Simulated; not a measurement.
# Strain and the gap of BeSe (zincblende)

BeSe (zincblende), relaxed with r2SCAN in a plane-wave code. It is cubic, F-43m (No. 216); a = 5.162 Å in the conventional setting, 17.19 Å³ an atom. Be has 4 Se at 2.24 Å; Se has 4 Be at 2.24 Å.

The axes x, y and z are those of this cell:
```xyz
2
Lattice="0.0000 2.5810 2.5810 2.5810 0.0000 2.5810 2.5810 2.5810 0.0000" Properties=species:S:1:pos:R:3 pbc="T T T"
Be    0.0000    0.0000    0.0000
Se    1.2905    1.2905    1.2905
```

Unstrained: With PBE the valence top lies at Γ and the conduction bottom at X, 2.656 eV higher; the smallest vertical gap, at Γ, is 4.289 eV. The r2SCAN gap is indirect, 3.125 eV (Γ to X), below the direct gap of 5.036 eV at Γ. HSE06 gives an indirect gap of 3.489 eV, from Γ to X; the least direct gap is 5.375 eV at Γ. Meshes: PBE 8×8×8, r2SCAN 8×8×8, HSE06 6×6×6. Strains are changes of length per length, and xy shears are angles. After each strain the atoms were relaxed again with r2SCAN within the symmetry that the strain leaves, so tilts or polar shifts that break it weren't tested; points keep the names that they have in the unstrained zone. (Simulation; spin polarisation is off.)

Changes of the least gap in eV (an overlap counts as a negative gap):
```csv
strain,volume change (%),space group,PBE,r2SCAN,HSE06,"energy rise, r2SCAN (meV/atom)"
"epitaxial -3.04 % in the plane normal to [111], free normal strain +1.19 %",-4.9,R3m,-0.270,-0.279,-0.280,20.7
uniaxial -2.6 % along [111],-2.6,R3m,-0.202,-0.210,-0.209,6.6
"xy shear, engineering strain (angle) +3.13 %",0.0,Imm2,-0.150,-0.160,-0.155,3.7
```

Epitaxial -3.04 % in the plane normal to [111], free normal strain +1.19 %. HSE06: the gap goes from 3.489 to 3.209 eV (-0.280 eV); with r2SCAN the top three valence levels at Γ, degenerate before, become 2+1 from the top over 403 meV. Stress change with r2SCAN, compression positive: xx +4.45, yy +4.45, zz +4.45, xy -2.24, xz -2.24, yz -2.24 GPa.

Uniaxial -2.6 % along [111], other directions held. HSE06: the gap goes from 3.489 to 3.280 eV (-0.209 eV); with r2SCAN the top three valence levels at Γ, degenerate before, become 1+2 from the top over 210 meV. Stress change with r2SCAN, compression positive: xx +2.24, yy +2.24, zz +2.24, xy +1.29, xz +1.29, yz +1.29 GPa.

Xy shear, engineering strain (angle) +3.13 %. HSE06: the gap goes from 3.489 to 3.334 eV (-0.155 eV); with r2SCAN the top three valence levels at Γ, degenerate before, become 1+1+1 from the top over 237 meV. Stress change with r2SCAN, compression positive: xx +0.08, yy +0.08, zz -0.01, xy -2.22 GPa.

Spin-orbit coupling is left out.

The meshes of the hybrids are coarse, so their gaps aren't converged to the digits shown.

The splittings at Γ are without spin-orbit coupling, which regroups them where it is of like size or larger.

Wall time of the runs with 2 atoms in the input: PBE single point (4 runs), 1.2 to 1.9 s each; r2SCAN single point (4 runs), 2.6 to 4.3 s each; HSE06 single point (4 runs), 25 to 67 s each. They ran on 2 to 4 threads of Arm Neoverse N1 (where recorded). Launch command of the longest: `dft run input.yaml --threads 2 --pin off --max-ram 2211MiB --backend cpu --events-out ev --progress --plain --runs-dir out`. Each time covers all that its run computed. Some hosts were shared, and the program was a development build.
